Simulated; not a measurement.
These are results of an electronic-structure code, DFT PBE, scalar-relativistic, plane waves, PAW, not measurements. The screen uses 420 eV, coarse Γ-centred meshes (up to 0.6 Å⁻¹ on the start cell), Gaussian smearing of 0.2 eV, tolerances of 0.08 eV/Å and 0.8 GPa and 16 steps at most, with the symmetry of each start kept. No spin polarisation. Energies are free energies per atom, good to about 0.1 eV/atom between metallic cells, end volumes are rough, and groups of ends are read at 0.1 Å.

Two unrelaxed guesses for Y3ScRu4:

A.

```
CELL_PARAMETERS angstrom
-3.35016 3.35016 3.35016
3.35016 -3.35016 3.35016
3.35016 3.35016 -3.35016
ATOMIC_POSITIONS crystal
Y 0.00000 0.50000 0.50000
Y 0.50000 0.00000 0.50000
Y 0.50000 0.50000 0.00000
Sc 0.00000 0.00000 0.00000
Ru 0.35851 0.35851 0.35851
Ru 0.00000 0.00000 0.64149
Ru 0.00000 0.64149 0.00000
Ru 0.64149 0.00000 0.00000
```

B.

```
CELL_PARAMETERS angstrom
-3.46893 3.46893 3.46893
3.46893 -3.46893 3.46893
3.46893 3.46893 -3.46893
ATOMIC_POSITIONS crystal
Y 0.00000 0.50000 0.50000
Y 0.50000 0.00000 0.50000
Y 0.50000 0.50000 0.00000
Sc 0.00000 0.00000 0.00000
Ru 0.50000 0.50000 0.50000
Ru 0.00000 0.00000 0.50000
Ru 0.00000 0.50000 0.00000
Ru 0.50000 0.00000 0.00000
```

Task: Does the order of the two change on relaxation?

Result: As given, B is lower by 1.27 eV/atom. Relaxed, both fall into the same structure; the 0.03 eV/atom left between them can come from the coarse meshes or the loose tolerances. A goes from I-43m at 18.8 Å³/atom to Im-3m at 19.1 Å³/atom and gains 1.30 eV/atom. B goes from Im-3m at 20.9 Å³/atom to Im-3m at 19.0 Å³/atom and gains 0.06 eV/atom. The closest pair in A goes from Sc–Ru at 2.08 Å to Sc–Ru and Y–Ru at 2.91 Å. The closest pair in B goes from Sc–Ru and Y–Ru at 3.00 Å to Sc–Ru and Y–Ru at 2.91 Å. At the end, in A: around Y lie 8 Ru at 2.91 Å, 2 Sc at 3.37 Å and 4 Y at 3.37 Å; Sc is surrounded by 8 Ru at 2.91 Å and 6 Y at 3.37 Å; Ru is surrounded by 2 Sc at 2.91 Å, 6 Y at 2.91 Å and 6 Ru at 3.37 Å.

Time and hardware: of two of the runs behind this (PBE cell relaxation; inputs of 8 atoms), the shorter needed 17 s of wall time and the longer 60 s, on one thread of Arm Neoverse V1. Launch command: `dft run input.yaml --threads 1 --pin off --max-ram 2560MiB --backend cpu --events-out ev --progress --plain --runs-dir out`. The hosts were shared with other jobs. The program was a development build.
